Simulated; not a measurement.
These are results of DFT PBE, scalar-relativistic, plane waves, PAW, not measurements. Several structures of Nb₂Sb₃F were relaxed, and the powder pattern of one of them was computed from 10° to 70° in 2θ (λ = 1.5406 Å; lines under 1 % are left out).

Cu Kα1 powder pattern (kinematic, no thermal factors).
| 2θ (°) | relative intensity |
| --- | --- |
| 17.17 | 7 |
| 18.46 | 5 |
| 19.51 | 17 |
| 25.31 | 21 |
| 27.84 | 22 |
| 29.92 | 7 |
| 31.36 | 1 |
| 34.70 | 2 |
| 34.74 | 40 |
| 35.38 | 7 |
| 35.97 | 29 |
| 36.01 | 7 |
| 37.42 | 21 |
| 39.58 | 100 |
| 39.62 | 1 |
| 41.33 | 3 |
| 41.44 | 11 |
| 45.06 | 4 |
| 45.09 | 12 |
| 46.49 | 4 |
| 48.63 | 4 |
| 50.43 | 5 |
| 50.67 | 2 |
| 51.98 | 16 |
| 54.12 | 1 |
| 55.06 | 3 |
| 56.81 | 2 |
| 56.97 | 1 |
| 59.96 | 13 |
| 60.51 | 2 |
| 61.14 | 4 |
| 62.16 | 7 |
| 62.99 | 1 |
| 63.08 | 6 |
| 65.53 | 22 |
| 65.82 | 1 |
| 66.19 | 5 |
| 66.85 | 3 |
| 68.23 | 2 |
| 68.30 | 2 |
| 68.48 | 2 |
| 68.96 | 7 |
| 69.44 | 3 |
| 69.52 | 1 |

**Question.** Which structure gives it?
1.

```cif
data_structure
_symmetry_space_group_name_H-M 'P-1'
_symmetry_Int_Tables_number 2
_cell_length_a 3.6052
_cell_length_b 5.3600
_cell_length_c 6.6608
_cell_angle_alpha 80.665
_cell_angle_beta 80.733
_cell_angle_gamma 74.839
_cell_volume 121.63
loop_
_atom_site_label
_atom_site_type_symbol
_atom_site_symmetry_multiplicity
_atom_site_Wyckoff_symbol
_atom_site_fract_x
_atom_site_fract_y
_atom_site_fract_z
_atom_site_occupancy
Nb1 Nb 2 i 0.98657 0.67538 0.77789 1
Sb1 Sb 2 i 0.64827 0.23710 0.88700 1
Sb2 Sb 1 f 0.50000 0.00000 0.50000 1
F1 F 1 g 0.00000 0.50000 0.50000 1
```

2.

```cif
data_structure
_symmetry_space_group_name_H-M 'Fmm2'
_symmetry_Int_Tables_number 42
_cell_length_a 8.4160
_cell_length_b 10.7569
_cell_length_c 6.4592
_cell_angle_alpha 90.000
_cell_angle_beta 90.000
_cell_angle_gamma 90.000
_cell_volume 584.76
loop_
_atom_site_label
_atom_site_type_symbol
_atom_site_symmetry_multiplicity
_atom_site_Wyckoff_symbol
_atom_site_fract_x
_atom_site_fract_y
_atom_site_fract_z
_atom_site_occupancy
Nb1 Nb 8 c 0.00000 0.36028 0.14897 1
Sb1 Sb 4 a 0.00000 0.00000 0.30027 1
Sb2 Sb 8 b 0.25000 0.25000 0.92033 1
F1 F 4 a 0.00000 0.00000 0.86898 1
```

3.

```cif
data_structure
_symmetry_space_group_name_H-M 'Pmm2'
_symmetry_Int_Tables_number 25
_cell_length_a 2.9842
_cell_length_b 5.1603
_cell_length_c 9.6049
_cell_angle_alpha 90.000
_cell_angle_beta 90.000
_cell_angle_gamma 90.000
_cell_volume 147.91
loop_
_atom_site_label
_atom_site_type_symbol
_atom_site_symmetry_multiplicity
_atom_site_Wyckoff_symbol
_atom_site_fract_x
_atom_site_fract_y
_atom_site_fract_z
_atom_site_occupancy
Nb1 Nb 1 b 0.00000 0.50000 0.91953 1
Nb2 Nb 1 a 0.00000 0.00000 0.61053 1
Sb1 Sb 1 c 0.50000 0.00000 0.88190 1
Sb2 Sb 1 c 0.50000 0.00000 0.35283 1
Sb3 Sb 1 d 0.50000 0.50000 0.65197 1
F1 F 1 d 0.50000 0.50000 0.08324 1
```

**Answer.** 3. Its strongest line, at 2θ = 39.58°, has d = λ/(2 sin θ) = 2.275 Å and is the (1 1 2) reflection of the conventional Pmm2 cell with a = 2.984 Å, b = 5.160 Å, c = 9.605 Å. The others have their strongest lines at 33.1° (1); 26.9° (2).

The cells needn't be stable.
